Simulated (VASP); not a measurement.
Results of a VASP single-point calculation on MgTe (strained NiAs)

POSCAR

```
Mg Te
 1.0000000000000000
     4.3066398013144527   -0.0000000000288675    0.0000000000000000
    -2.1533199006322263    3.7296594729019175    0.0000000000000000
     0.0000000000000000    0.0000000000000000    6.7825192662999996
 Mg  Te
   2   2
Cartesian
  0.0000000000000000  0.0000000000000000  0.0000000000000000
  0.0000000000000000  0.0000000000000000  3.3912596331499989
  0.0000000000166663  2.4864396485916567  1.6956298165749994
  2.1533199006655597  1.2432198242813943  5.0868894497249979
```

The gap between bands v and c is 0.68 eV. The least direct gap is 1.35 eV.

Band v is the last that the valence electrons fill when counted band by band, and c is the next. Levels in eV from the top of v:

```tsv
point	v−1	v	c	c+1
Γ	-0.46	0.00	1.35	2.52
M	-1.96	-0.77	2.01	2.22
K	-2.23	-2.23	0.68	5.07
A	-0.66	-0.66	2.48	2.48
L	-1.55	-1.55	1.97	1.97
H	-0.74	-0.74	3.28	3.28
```

Task: Which of these levels of theory gave these results?
A. LDA
B. PBE0
C. r²SCAN
D. PBEsol
E. HSE06
F. PBE
G. PBE with spin–orbit coupling

Result: F.

The INCAR was:

```
LWAVE = .FALSE.
ISMEAR = -1
SIGMA = 0.02
NSW = 0
IBRION = -1
LASPH = .TRUE.
PREC = Accurate
ENCUT = 520
NELM = 120
GGA = PE
LCHARG = .FALSE.
EDIFF = 1E-7
ISIF = 2
LREAL = .FALSE.
NBANDS = 16
```

The PBE single point behind this (4 atoms in its input) took 86 s (wall time) on one MPI rank of Intel Xeon Platinum 8488C. The command was `mpirun -np 1 vasp_std`. The host was shared with other jobs.
